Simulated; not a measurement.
Theory: DFT PBE, scalar-relativistic, plane waves, PAW, and for the lanthanide a 4f-in-core norm-conserving potential. All cells share a 690 eV cutoff and Γ-centred k meshes spaced about 0.3 Å⁻¹ or finer (0.25 for metals, 2π included). No spin polarisation.

These are static total energies at zero pressure.

Two forms of SmB2 were relaxed alike.

1.

```
CELL_PARAMETERS angstrom
-2.64479 2.64479 1.59056
2.64479 -2.64479 1.59056
2.64479 2.64479 -1.59056
ATOMIC_POSITIONS crystal
Sm 0.00000 0.00000 0.00000
B 0.50000 0.00000 0.50000
B 0.00000 0.50000 0.50000
```

2.

```
CELL_PARAMETERS angstrom
1.57581 -3.56686 0.00000
1.57581 3.56686 0.00000
0.00000 0.00000 3.77382
ATOMIC_POSITIONS crystal
Sm 0.00000 0.00000 0.00000
B 0.27803 0.72197 0.50000
B 0.72197 0.27803 0.50000
```

Question: Which would you expect to be lower, and how large is the difference?

Answer: Cell 2 is lower, by 107 meV/atom. Cell 1 has space group I4/mmm (No. 139), 14.8 Å³/atom and no gap on its mesh; cell 2 has space group Cmmm (No. 65), 14.1 Å³/atom and no gap. Counting B atoms around Sm (those within 1.25 times the shortest such distance or 1.15 times the sum of covalent radii, 1.27 where that leaves under three; a plus sign parts nearer from farther groups), cell 1 has Sm 4+8 and cell 2 has Sm 12. Cell 1 and cell 2 both hold B–B chains. The denser one is the lower, and pressure would at first widen the difference. Both come from trial cells of a structure search. The part of the Crystallography Open Database at hand lists SmB2 in space group No. 191, which no cell shown has.

With atoms moved at random, cell 2 came back. Cell 1 had no clear such test and can be a saddle point.

The lanthanide is trivalent by construction, without f bands, f moments or other valences.

Time and hardware: of two of the runs behind this (PBE cell relaxation; inputs of 3 atoms), the shorter needed 2 min of wall time and the longer 2.5 min, on one thread of Arm Neoverse V1. Launch command: `dft run input.yaml --threads 1 --pin off --max-ram 2816MiB --backend cpu --events-out ev --progress --plain --runs-dir out`. The hosts were shared, so the times are rough. The program was a development build.
